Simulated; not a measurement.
Computed with DFT PBE, scalar-relativistic, plane waves, PAW. All cells share a 420 eV cutoff and Γ-centred k meshes spaced about 0.3 Å⁻¹ or finer (0.25 for metals, 2π included). No spin polarisation in the final relaxations.

All energies are static (0 K, no zero-point motion). All come from trial cells, and lower structures may exist.

Problem. Order these relaxed structures of Ga4SnS3 by energy, lowest first, with the energy over the lowest of them.
A.

```
CELL_PARAMETERS angstrom
3.92112 0.00000 0.00000
0.00000 3.92112 0.00000
0.00000 0.00000 10.58493
ATOMIC_POSITIONS crystal
Ga 0.00000 0.00000 0.26429
Ga 0.50000 0.50000 0.00000
Ga 0.00000 0.00000 0.73571
Ga 0.50000 0.50000 0.50000
Sn 0.00000 0.00000 0.00000
S 0.50000 0.50000 0.72706
S 0.00000 0.00000 0.50000
S 0.50000 0.50000 0.27294
```

B.

```
CELL_PARAMETERS angstrom
3.58177 0.00000 0.00000
-1.79089 3.10191 0.00000
0.00000 0.00000 36.95832
ATOMIC_POSITIONS crystal
Ga 0.00000 0.00000 0.96664
Ga 0.00000 0.00000 0.03336
Ga 0.66667 0.33333 0.27255
Ga 0.66667 0.33333 0.20573
Ga 0.66667 0.33333 0.40128
Ga 0.33333 0.66667 0.72745
Ga 0.33333 0.66667 0.79427
Ga 0.33333 0.66667 0.59872
Sn 0.33333 0.66667 0.46514
Sn 0.66667 0.33333 0.53486
S 0.66667 0.33333 0.93672
S 0.33333 0.66667 0.06328
S 0.00000 0.00000 0.30260
S 0.00000 0.00000 0.17582
S 0.00000 0.00000 0.69740
S 0.00000 0.00000 0.82418
```

Solution. B (0 meV/atom), A (154 meV/atom). Forms: B P-3m1; A P4/mmm. Counting S atoms around Ga and Sn (those within 1.25 times the shortest such distance or 1.15 times the sum of covalent radii; a plus sign parts nearer from farther groups; the shortest distance is added where it is long for a bond; a slash parts the counts of unlike sites): B has Ga 3/3 from 4.2 Å, Sn 3+3 from 6.4 Å; A has Ga 2 from 2.9 Å/1+4/2+4, Sn 8 from 4.0 Å.

Weakly bound directions are ill-defined at this level, which has no dispersion term (P-3m1), and this can change margins and order among such cells. The P-3m1 cell has imaginary phonons, to 57i cm⁻¹ on its k mesh, which in a cell without a gap can be an artefact. Without a clear test, and held by symmetry: P4/mmm. Some types were kept out of the candidates beforehand, so the set may lack a known form.

Run times: 4 of the runs behind this (PBE cell relaxation; inputs of 8 to 16 atoms) took 7.9 s to 2.8 min of wall time each, on one thread of AMD EPYC 9R45 (Zen 5). Launch command: `dft run input.yaml --threads 1 --pin off --max-ram 2560MiB --backend cpu --events-out ev --progress --plain --runs-dir out`. The hosts were shared, and the program was a development build.
